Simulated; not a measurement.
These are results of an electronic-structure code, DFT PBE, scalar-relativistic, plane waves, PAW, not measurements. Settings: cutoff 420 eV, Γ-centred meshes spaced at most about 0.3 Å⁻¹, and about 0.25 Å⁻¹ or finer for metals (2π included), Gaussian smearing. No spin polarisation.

All energies are static (0 K, no zero-point motion).

**Question.** Which of these relaxed structures of B4C3 is the lowest in energy?
1. Space group Fd-3m (No. 227), cubic, a = 7.075 Å. B is surrounded by 4 C at 1.68–1.69 Å; C on a site of symmetry -43m has 4 B at 1.69 Å; C on a site of symmetry -3m is surrounded by 6 B at 1.68 Å.
2. Space group Pm-3n (No. 223), cubic, a = 4.538 Å. B is surrounded by 3 C at 1.60 Å; C is surrounded by 4 B at 1.60 Å.
3. Space group P-43m (No. 215), cubic, a = 3.853 Å. B has 3 C at 1.59 Å; C has 4 B at 1.59 Å.

**Answer.** 3. The next of these, cell 1, lies 197 meV/atom higher. Counting C atoms around B (those within 1.25 times the shortest such distance or 1.15 times the sum of covalent radii): cell 3 has B 3; cell 1 has B 4; cell 2 has B 3. All come from invented guesses. The lowest form computed isn't among them: it has space group P6_3/m (No. 176), 7.9 Å³/atom and lies 177 meV/atom below the best shown. Even the lowest of the cells shown lies +0.31 eV/atom against the elements.

Cells relaxed within their symmetry can be saddle points. Some structure types and database cells were kept out of the candidates from the start, so a known form may be missing.
